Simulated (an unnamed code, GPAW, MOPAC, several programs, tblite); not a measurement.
# What each method gives for TiO₂ (1T monolayer)

A free-standing 1T monolayer of TiO₂, relaxed with r2SCAN in the unnamed code, was computed with several methods. The sheet's in-plane cell has a = 2.973 Å, b = 2.973 Å (γ = 120.0°), and its outermost atoms lie 1.91 Å apart along the normal. Ti has 6 O at 1.96 Å and 6 Ti at 2.97 Å; O has 3 Ti at 1.96 Å. The calculation is spin-unpolarised, and the structure need not be a phase that has been made.

```xyz
3
Lattice="2.9726 0.0000 0.0000 -1.4863 2.5743 0.0000 0.0000 0.0000 28.9589" Properties=species:S:1:pos:R:3 pbc="T T F"
Ti    0.0000    0.0000    9.0000
O     0.0000    1.7162    9.9551
O     1.4863    0.8581    8.0449
```
The sheet repeats along a and b alone.

Gaps and times are for a single point on this cell. Times are rough, from shared hosts (Arm Neoverse V1), and each method has its own mesh and cell size. PM6 (MOPAC), PM7 (MOPAC), GFN1-xTB (tblite), GFN2-xTB (tblite) treat a cluster of cells at its zone centre, which samples few k points: where these miss a band edge, the gap comes out too large for that reason alone. Gaps from k meshes are read at a limited set of points (mesh, symmetry points, PBE's band edges), so each method's own least gap may be somewhat smaller. xTB and the PM methods were fitted mostly to molecules, and can miss a solid's gap by electronvolts. Minimal bases can be far off for gaps. GLLB-SC's gap includes the derivative discontinuity. d marks a direct gap, i an indirect one (no mark: not told apart).

```tsv
method	kind	gap (eV)	atoms computed	processor time
GFN1-xTB (tblite)	tight binding	2.29	48	–
GFN2-xTB (tblite)	tight binding	2.60	48	–
light PBE (260 eV and a coarse mesh)	light plane-wave	2.77 i	3	1.9 s
PM6 (MOPAC)	semi-empirical	9.87	48	–
PM7 (MOPAC)	semi-empirical	7.86	48	–
PBE	semilocal	2.76 i	3	6.2 s
PBE/single zeta (GPAW)	small basis	2.29 i	3	–
r2SCAN	semilocal	3.14 i	3	18 s
GLLB-SC (GPAW)	model potential	4.84	3	–
```

Against r2SCAN (3.14 eV) and with closed or daggered gaps left aside, the nearest gap at the points sampled is that of light PBE (260 eV and a coarse mesh) (-0.37 eV) and the farthest that of PM6 (MOPAC) (+6.73 eV). r2SCAN is only a yardstick of convenience: semilocal gaps usually lie below measured ones, which GLLB-SC and hybrids aim to mend.
